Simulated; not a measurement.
Level of theory: DFT PBE, scalar-relativistic, plane waves, PAW. Settings: cutoff 420 eV, Γ-centred meshes spaced at most about 0.3 Å⁻¹, and about 0.25 Å⁻¹ or finer for metals (2π included), Gaussian smearing. Collinear spin in cells that started with moments and kept them past the coarse steps, no spin elsewhere.

All energies are static (0 K, no zero-point motion). All come from trial cells, and lower structures may exist.

**Question.** These unrelaxed guesses for Al2VN3 are each relaxed within their symmetry. Order them by the energy at which they end, lowest first.
A.

Space group R32:H (No. 155). a = 5.397 Å, b = 5.397 Å, c = 9.032 Å, α = 90.00°, β = 90.00°, γ = 120.00°
```json
{"atom": "Al", "site": "6c", "symmetry": "3.", "x": "0.3333", "y": "0.6667", "z": "0.3333"}
{"atom": "V", "site": "3a", "symmetry": "32", "x": "0.0000", "y": "0.0000", "z": "0.0000"}
{"atom": "N", "site": "9e", "symmetry": ".2", "x": "0.3333", "y": "0.3333", "z": "0.1667"}
```

B.

Space group P-62m (No. 189). a = 5.397 Å, b = 5.397 Å, c = 3.011 Å, α = 90.00°, β = 90.00°, γ = 120.00°
```json
{"atom": "Al", "site": "2c", "symmetry": "-6..", "x": "0.3333", "y": "0.6667", "z": "0.0000"}
{"atom": "V", "site": "1a", "symmetry": "-62m", "x": "0.0000", "y": "0.0000", "z": "0.0000"}
{"atom": "N", "site": "3g", "symmetry": "m2m", "x": "0.0000", "y": "0.6667", "z": "0.5000"}
```

C.

Space group P-3m1 (No. 164). a = 3.296 Å, b = 3.296 Å, c = 8.074 Å, α = 90.00°, β = 90.00°, γ = 120.00°
```json
{"atom": "Al", "site": "2d", "symmetry": "3m.", "x": "0.6667", "y": "0.3333", "z": "0.8333"}
{"atom": "V", "site": "1b", "symmetry": "-3m.", "x": "0.0000", "y": "0.0000", "z": "0.5000"}
{"atom": "N", "site": "2d", "symmetry": "3m.", "x": "0.3333", "y": "0.6667", "z": "0.6667"}
{"atom": "N", "site": "1a", "symmetry": "-3m.", "x": "0.0000", "y": "0.0000", "z": "0.0000"}
```

**Answer.** C (ends in P-3m1, 0 meV/atom), B (ends in P-62m, 0.44 eV/atom), A (ends in R32, 0.53 eV/atom).

Another magnetic order may lie lower. Trial moments died out on the coarse mesh in P-3m1 and P-62m; another magnetic start might hold. Cells relaxed within their symmetry can be saddle points. Some structure types and database cells were kept out of the candidates from the start, so a known form may be missing.

Wall times with 6 atoms in the input, where recorded: PBE single point (2 runs), 22 to 49 s each; PBE cell relaxation (3 runs), 2.7 to 9.1 min each. They ran on one thread of Intel Xeon at 2.5 GHz (Skylake/Cascade Lake). Launch command: `dft run input.yaml --threads 1 --pin off --max-ram 2560MiB --backend cpu --events-out ev --progress --plain --runs-dir out`. Each time covers all that its run computed. The hosts were shared, and the program was a development build.
